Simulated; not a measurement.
An input:

```yaml
crystal:
  lattice:
    - [3.1668967975, 0.0, 0.0]
    - [-1.5834483988, 2.7426130778, 0.0]
    - [0.0, 0.0, 11.0513740407]
  atoms:
    - { symbol: Pr, position: [1.0, 0.0, 0.0], spin: 1.889 }
    - { symbol: Pr, position: [1.0, 0.0, 0.5], spin: 1.889 }
    - { symbol: Pr, position: [0.3333333333, 0.6666666667, 0.75], spin: -1.864 }
    - { symbol: Pr, position: [0.6666666667, 0.3333333333, 0.25], spin: -1.864 }
hamiltonian:
  xc: pbesol
  pseudopotentials:
    kind: paw
    paw:
      Pr: "pseudopotentials/Pr.paw"
basis:
  ecutwfc: 420
  fft_grid_basis: typed
kpoints:
  mp_grid: { grid: [15, 15, 4], shift: [0, 0, 0] }
magnetization:
  spin_polarized: true
scf:
  occupations: { method: fermi_dirac, width: 0.05 }
output:
  stress: true
```

and its output:

```
Warning: the record states the generating functional pbe (its physics header spells it `PBE`), which answers neither for hamiltonian.xc's functional nor for the pbesol family's — results may be inconsistent (PPs are generated against a specific XC)
Warning: where an SCF of this run starts from atoms to list the orders of its open shells, Pr (sites 0, 1, from 0) starts with 2.02 μB on its 4f shell, in the place of the 1.89 μB that the deck gives it: an open f shell starts with all that it can hold by Hund's first rule. To start from spheres of the given moment, type scf.initial_density.shell_occupations: []
Warning: where an SCF of this run starts from atoms to list the orders of its open shells, Pr (sites 2, 3, from 0) starts with -2.02 μB on its 4f shell, in the place of the -1.86 μB that the deck gives it: an open f shell starts with all that it can hold by Hund's first rule. To start from spheres of the given moment, type scf.initial_density.shell_occupations: []
band count auto-derived: 59 (N_el = 52.0; filled up to band 26; 36 by the electrons, moments and atoms)
Engine: dft, x86_64-unknown-linux-gnu
Pseudopotentials: kind: paw
Pseudopotential: Pr, paw, valence charge 13, recommended cutoff 420 eV (normal) 
Functional definition: PBEsol
  exchange = pbesol_x
  correlation = pbesol_c
Crystal: 4 atoms, lattice volume = 95.988 Å³
Basis set: ecut = 420 eV, 1885 PW (Γ)
Bands: 59, of which v1, the nominal top of the filled ones, is band 26 counted from 1 (25 counted from 0)
Symmetry: 24 space group operations
Space group: P63/mmc (ITA 194), of the structure as read, at distance tolerance 4.6e-5 Å
Magnetic group: BNS 194.263 (UNI 1493), of the structure as read, at distance tolerance 4.6e-5 Å
k-points: 81 of 900
Non-local potential: Pr, projectors of the file, l = 0: 3, l = 1: 2, l = 2: 2, l = 3: 3
PAW form: soft (Blöchl's): semilocal exchange-correlation on the pseudo side does not see the compensation charge
PAW frozen core: Pr, regenerated for the run's functional, and the local potential with it (the file was generated under x = pbe(κ = 0.804, μ = 0.2195149727645171), c = pbe(β = 0.06672455060314922))
PAW one-centre angular grid: Pr, 590 points (default); XC on 64 Gauss nodes
Initial density: superposition of atomic densities (chi_scale 0.1, normalization cell)
Starting moments: Σ|m| = 7.506 μB on 4 of 4 sites
Initial wavefunctions: pseudopotential atomic-orbital guess
Functional: x = pbesol(κ = 0.804, μ = 0.12345679012345678), c = pbesol(β = 0.046)
SCF iter   1: F=—  HF=-27366.276637 eV  |F-HF|=—  |Δ(HF+E_count)|=         —  Δρ=5.68e-2 (↑5.46e-2 ↓5.68e-2)  dr2=3.87e0  dr2_m=1.87e0  M=0.084 μB ∫|m|=6.055 μB  β_m=0.30  ethr=3.10e-3  ⟨swp⟩=4.3  Hψ=31257  notcnv=0  defer=167
Mixer restart at iter 1: flushing history
spin=Collinear: Kerker preconditioning applied to the charge; magnetization (m = ρ↑ − ρ↓) channel mixes plain (no charge-response kernel on spin).
SCF iter   2: F=—  HF=-27365.633106 eV  |F-HF|=—  |Δ(HF+E_count)|=   6.44e-1  Δρ=3.20e-2 (↑3.13e-2 ↓3.20e-2)  dr2=1.29e0  dr2_m=6.07e-1  M=0.036 μB ∫|m|=6.610 μB  β_m=0.46  ethr=3.10e-3  ⟨swp⟩=3.2  Hψ=21555  notcnv=0  defer=768
SCF iter   3: F=—  HF=-27365.433797 eV  |F-HF|=—  |Δ(HF+E_count)|=   1.99e-1  Δρ=1.05e-2 (↑1.04e-2 ↓1.05e-2)  dr2=2.74e-2  dr2_m=8.97e-2  M=-0.002 μB ∫|m|=7.333 μB  β_m=0.73  ethr=2.48e-3  ⟨swp⟩=2.7  Hψ=18849  notcnv=0  defer=768
SCF iter   4: F=—  HF=-27365.638144 eV  |F-HF|=—  |Δ(HF+E_count)|=   2.04e-1  Δρ=7.68e-3 (↑7.23e-3 ↓7.68e-3)  dr2=3.98e-2  dr2_m=3.63e-2  M=-0.013 μB ∫|m|=7.819 μB  β_m=0.87  ethr=5.26e-5  ⟨swp⟩=3.0  Hψ=22371  notcnv=0  defer=962
SCF iter   5: F=—  HF=-27365.782495 eV  |F-HF|=—  |Δ(HF+E_count)|=   1.44e-1  Δρ=4.51e-3 (↑4.19e-3 ↓4.51e-3)  dr2=2.29e-2  dr2_m=1.10e-2  M=-0.016 μB ∫|m|=8.139 μB  β_m=0.93  ethr=5.26e-5  ⟨swp⟩=3.0  Hψ=20577  notcnv=0  defer=962
SCF iter   6: F=—  HF=-27365.827924 eV  |F-HF|=—  |Δ(HF+E_count)|=   4.54e-2  Δρ=7.59e-4 (↑7.59e-4 ↓4.84e-4)  dr2=7.66e-4  dr2_m=1.97e-4  M=-0.008 μB ∫|m|=8.334 μB  β_m=0.97  ethr=4.40e-5  ⟨swp⟩=3.0  Hψ=20286  notcnv=0  defer=962
SCF iter   7: F=—  HF=-27365.829820 eV  |F-HF|=—  |Δ(HF+E_count)|=   1.90e-3  Δρ=2.08e-4 (↑1.49e-4 ↓2.08e-4)  dr2=1.00e-4  dr2_m=1.49e-5  M=-0.009 μB ∫|m|=8.399 μB  β_m=0.87  ethr=1.47e-6  ⟨swp⟩=2.2  Hψ=19005  notcnv=0  defer=969
SCF iter   8: F=—  HF=-27365.829809 eV  |F-HF|=—  |Δ(HF+E_count)|=   1.09e-5  Δρ=1.15e-4 (↑1.15e-4 ↓6.86e-5)  dr2=1.50e-5  dr2_m=5.27e-6  M=-0.005 μB ∫|m|=8.406 μB  β_m=0.91  ethr=1.93e-7  ⟨swp⟩=2.0  Hψ=14089  notcnv=0  defer=980
SCF iter   9: F=—  HF=-27365.829819 eV  |F-HF|=—  |Δ(HF+E_count)|=   9.86e-6  Δρ=4.96e-5 (↑4.96e-5 ↓2.68e-5)  dr2=2.30e-6  dr2_m=1.05e-6  M=-0.004 μB ∫|m|=8.411 μB  β_m=0.96  ethr=2.88e-8  ⟨swp⟩=2.0  Hψ=13730  notcnv=0  defer=993
SCF iter  10: F=—  HF=-27365.829820 eV  |F-HF|=—  |Δ(HF+E_count)|=   4.01e-7  Δρ=2.42e-5 (↑5.34e-6 ↓2.42e-5)  dr2=6.59e-7  dr2_m=1.36e-7  M=-0.003 μB ∫|m|=8.414 μB  β_m=0.98  ethr=4.42e-9  ⟨swp⟩=2.0  Hψ=13985  notcnv=0  defer=1004
SCF iter  11: F=—  HF=-27365.829821 eV  |F-HF|=—  |Δ(HF+E_count)|=   1.28e-6  Δρ=6.08e-6 (↑6.08e-6 ↓1.75e-6)  dr2=2.71e-8  dr2_m=1.17e-8  M=-0.002 μB ∫|m|=8.413 μB  β_m=0.99  ethr=1.27e-9  ⟨swp⟩=2.0  Hψ=14907  notcnv=0  defer=980
SCF iter  12: F=—  HF=-27365.829821 eV  |F-HF|=—  |Δ(HF+E_count)|=   3.64e-8  Δρ=1.99e-6 (↑1.99e-6 ↓5.09e-7)  dr2=4.63e-9  dr2_m=9.92e-10  M=-0.002 μB ∫|m|=8.413 μB  β_m=0.99  ethr=5.20e-11  ⟨swp⟩=2.0  Hψ=14080  notcnv=0  defer=980
SCF iter  13: F=—  HF=-27365.829821 eV  |F-HF|=—  |Δ(HF+E_count)|=   5.63e-9  Δρ=4.77e-7 (↑2.79e-7 ↓4.77e-7)  dr2=2.34e-10  dr2_m=9.48e-11  M=-0.002 μB ∫|m|=8.413 μB  β_m=1.00  ethr=8.90e-12  ⟨swp⟩=2.0  Hψ=14447  notcnv=0  defer=980
SCF iter  14: F=-27365.829821 eV  HF=-27365.829821 eV  |F-HF|=1.08e-9  |Δ(HF+E_count)|=  2.51e-10  Δρ=8.86e-7 (↑8.86e-7 ↓8.26e-7)  dr2=1.14e-9  dr2_m=3.38e-10  M=-0.002 μB ∫|m|=8.413 μB  ethr=1.00e-12  ⟨swp⟩=1.0  Hψ=24359  notcnv=0
SCF 1 converged in 14 iterations: F = -27365.829821 eV  dr2 = 1.14e-9
SCF converged after 14 iterations
Magnetization: -0.0022 μB (25.9989 up, 26.0011 down)
Absolute magnetization: 8.4134 μB (∫|ρ↑−ρ↓|, with the PAW one-centre terms)
Spin contamination: 3.0629 ħ² per cell (⟨S²⟩ above its minimum at these occupations)
Per-site moments (μB) at R_I (Å): [(1.9464329789934829, 1.3063449289690874), (1.9464329789934827, 1.3063449289690874), (-1.9403989295297894, 1.3063449289690874), (-1.9403989295297899, 1.3063449289690874)]
Free energy (F): -27365.829821 eV
Harris-Foulkes:  -27365.829821 eV  (|F-HF|=1.08e-9)
Internal energy: -27365.604798 eV  (E = F + TS)
E sigma→0 (E₀):  -27365.717310 eV
Entropy (-TS):   -0.225023 eV (-56.256 meV/atom)
Fermi energy:    17.668266 eV
--- Per-component energies (eV) ---
  E_band       = 203.283237
  E_kinetic    = 1407.636200
  E_local      = -1646.528910  (includes V_loc(G=0)·N_el)
  E_nonlocal   = 248.712145
  E_hartree    = 599.745863
  E_xc         = -900.532201
  E_vxc        = -996.116175  (∫ρ·V_xc dr)
  E_paw        = -22205.387469  (= ΣΔE_a)
  E_vpaw       = -9.910247  (= ΣTr[D̂ρ^β])
  E_aug_tail   = -0.000001  (compensation charges beyond the density's cutoff)
  E_ewald      = -4870.432370
  E_core_change = 1.181945  (= ΣΔE_core)
  E_smearing   = -0.225023  (= −TS)
  E_closure    = 0.000000  (closes the sum)
  Σ components = -27365.829821   (vs F -27365.829821, Δ=0.00e0)
--- Stress (GPa, compression-positive) ---
       -1.193796      -0.000000      -0.000000
       -0.000000      -1.193796       0.000000
       -0.000000       0.000000      -1.067777
  P = ⅓ Tr σ = -1.1518 GPa (-11.518 kbar)
```

Open f shells have many self-consistent states, so the state found may not be the lowest.

Timing: the PBEsol equation of state behind this (4 atoms in its input) took 18 s on 4 threads (processor not recorded). The program was a development build.
